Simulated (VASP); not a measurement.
# CdS: training a machine-learned force field on the fly

CdS, P6_3mc (no. 186), 24 atoms in the cell. PBE, on-the-fly training of a machine-learned force field; PAW potentials Cd, S (PBE set).

Ensemble: NpT.

## Input

INCAR.step1:
```
SYSTEM = CdS
GGA = PE
PREC = Normal
ENCUT = 360
EDIFF = 1E-5
NELM = 60
ALGO = Normal
LREAL = Auto
LASPH = .TRUE.
ISMEAR = 0
SIGMA = 0.05
ISYM = 0
LWAVE = .FALSE.
LCHARG = .FALSE.
IBRION = 0
NSW = 2500
POTIM = 2.0
TEBEG = 210
TEEND = 910
MDALGO = 3
ISIF = 3
LANGEVIN_GAMMA = 10 10
LANGEVIN_GAMMA_L = 10
PMASS = 100
RANDOM_SEED = 549804 0 0
ML_LMLFF = .TRUE.
ML_MODE = train
KPAR = 2
NCORE = 4
```

INCAR.step2:
```
SYSTEM = CdS
GGA = PE
PREC = Normal
ENCUT = 360
EDIFF = 1E-5
NELM = 60
ALGO = Normal
LREAL = Auto
LASPH = .TRUE.
ISMEAR = 0
SIGMA = 0.05
ISYM = 0
LWAVE = .FALSE.
LCHARG = .FALSE.
ML_LMLFF = .TRUE.
ML_MODE = refit
KPAR = 2
NCORE = 4
```

KPOINTS:
```
k-points
0
Monkhorst-Pack
  2 1 2
```

POSCAR:
```
CdS
1.0
    8.3000000000      0.0000000000      0.0000000000
   -6.2250000000     10.7820162771      0.0000000000
    0.0000000000      0.0000000000      6.7370000000
Cd S
12 12
Direct
    0.3333333333      0.1111111111      0.5000000000
    0.3333333333      0.4444444444      0.5000000000
    0.3333333333      0.7777777778      0.5000000000
    0.8333333334      0.1111111111      0.5000000000
    0.8333333333      0.4444444444      0.5000000000
    0.8333333334      0.7777777778      0.5000000000
    0.1666666666      0.2222222222      0.0000000000
    0.1666666666      0.5555555556      0.0000000000
    0.1666666666      0.8888888889      0.0000000000
    0.6666666667      0.2222222222      0.0000000000
    0.6666666666      0.5555555556      0.0000000000
    0.6666666666      0.8888888889      0.0000000000
    0.3333333333      0.1111111111      0.8750000000
    0.3333333333      0.4444444444      0.8750000000
    0.3333333333      0.7777777778      0.8750000000
    0.8333333334      0.1111111111      0.8750000000
    0.8333333333      0.4444444444      0.8750000000
    0.8333333334      0.7777777778      0.8750000000
    0.1666666666      0.2222222222      0.3750000000
    0.1666666666      0.5555555556      0.3750000000
    0.1666666666      0.8888888889      0.3750000000
    0.6666666667      0.2222222222      0.3750000000
    0.6666666666      0.5555555556      0.3750000000
    0.6666666666      0.8888888889      0.3750000000
```

Commands (each step's output is kept before the next begins):
```
cat potpaw_PBE.64/Cd/POTCAR potpaw_PBE.64/S/POTCAR > POTCAR
cp INCAR.step1 INCAR
mpirun -np 8 vasp_std > vasp.out
cp ML_ABN ../ML_AB1
cp ML_FFN ../ML_FFB
cp ML_ABN ML_AB
cp INCAR.step2 INCAR
mpirun -np 8 vasp_std > vasp.out
cp ML_FFN ../ML_FF
```

## Result

- Force error on the training data (eV/Å): 0.0198
- Energy error on the training data (eV/atom): 0.00154
- Steps with first-principles forces: 92
- Steps in all: 2500

Stages of the training:

| From (K) | To (K) | Steps | With first-principles forces | Force error (eV/Å) |
|---|---|---|---|---|
| 210 | 910 | 2500 | 92 | 0.0236 |

The force field was trained in 2500 steps, 92 of them with a first-principles calculation.

VASP 6.6.1 took 993 s on 8 cores (Intel Xeon Platinum 8488C (Sapphire Rapids)), a shared host.
